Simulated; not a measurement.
Level: PBEsol, no spin polarisation; 420 eV; 4×4×3 Γ-centred mesh; tetrahedron occupations; fixed geometry.

Computed maps in the lattice plane spanned by b (left to right, 4.83 Å, 15 points from zero) and c (bottom to top, 6.20 Å, 19 points from zero), 113° apart, at height 0.740 along a. The fields are smooth PAW ones with compensation charges, not the true ones near nuclei.

Valence density. Digits on a logarithmic scale: 0 up to 0.03 e/Å³, each further digit a factor of 1.6, 9 from 1.3 e/Å³ up:
```
433333455433344
322346777543333
223578998743222
224799999743222
236899999743222
347999998532222
357999986432222
346888864322222
345676543222222
344555432222223
455554432222233
566665433222334
788865433223345
999975432223457
999965432233568
999864322234579
998643322234569
765433222234567
554332233333455
```

ELF. Ten even steps from '0' (0.01) to '9' (0.85):
```
332101233111334
210026898410122
100289999710111
102898589820121
116981069711222
128960299511342
138987997213542
127999962125542
113565311245542
222221112333333
655444443322345
765567763212468
544468863113587
300257852124775
000257742236863
000467642357752
113476422357643
334654211236644
445421001113554
```

Task: The cell is LaGe. Which atoms lie within 0.2 Å of this plane, and where (fractions of b and c)?

Result: Ge at (0.07, 0.20), La at (0.37, 0.72). The whole cell:
```
Ge La
1.0
    -4.18834   -0.01367    0.00850
    -0.01605   -4.82786    0.00233
    -0.00372    2.41118    5.71408
Ge La
2 2
Direct
  0.73956 0.06832 0.19504
  0.23072 0.92157 0.88666
  0.78560 0.36564 0.71635
  0.24022 0.65587 0.32109
```

Origin: a known structure type with other elements, at an estimated volume, so it need not be a known compound. Caveats: empty levels are not fully converged; the k mesh is coarse if the cell is a metal; f levels without a U or exact exchange are poorly placed.

The run behind this (4 atoms in its input) took 34 s of wall time on one thread (processor not recorded). The program was a development build.
